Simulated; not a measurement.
Lu on a Pt site in LaPt2

Computed with a plane-wave PAW code (scalar-relativistic, PAW set soft_2): PBEsol, no spin polarisation, 420 eV cutoff, k-mesh 3×3×3.

The relaxed host crystal (no gap at this level of theory):

```xyz
6
Lattice="0.0000 3.8737 3.8737 3.8737 0.0000 3.8737 3.8737 3.8737 0.0000" Properties=species:S:1:pos:R:3 pbc="T T T"
La    5.8105    5.8105    5.8105
La    3.8737    3.8737    3.8737
Pt    0.9684    0.9684    0.9684
Pt    0.9684    2.9053    2.9053
Pt    2.9053    0.9684    2.9053
Pt    2.9053    2.9053    0.9684
```

Supercell of 24 atoms, rows of the matrix [[-1,-1,1],[1,-1,1],[-1,1,1]] times the cell vectors; Lu on a Pt site at (0.125, 0.125, 0.125) in fractions of the cell above. Atoms are relaxed at the host's cell, from a start shaken by 0.05 Å near the defect.

Distances from the Lu atom (Å), by shell of the perfect crystal:

| shell | perfect crystal | relaxed, charge 0 |
| --- | --- | --- |
| 6 Pt | 2.74 | 2.72 |
| 6 La | 3.21 | 3.38 |

```csv
charge,gap of the cell on the mesh (eV)
0,0.00
```

Formation energy of the neutral defect: 0.92 eV, taking atoms from and to the elements' standard states (no corrections for gases), so it belongs to those chemical potentials alone.

Caveats: small supercell, so energies and levels can be off by tenths of an eV; one random start near the defect, so other minima are possible.

Wall times, where recorded: PBEsol single point (24 atoms), 5 s; PBEsol cell relaxation (6 atoms), 10 s; PBEsol relaxation (24 atoms), 4.3 min. They ran on 8 threads of Arm Neoverse V1. Launch command: `dft run input.yaml --threads 8 --pin off --max-ram 14336MiB --backend cpu --events-out ev --progress --plain --runs-dir out`. This isn't a like-for-like benchmark. The machines were shared, so the times are rough. The program was a development build.
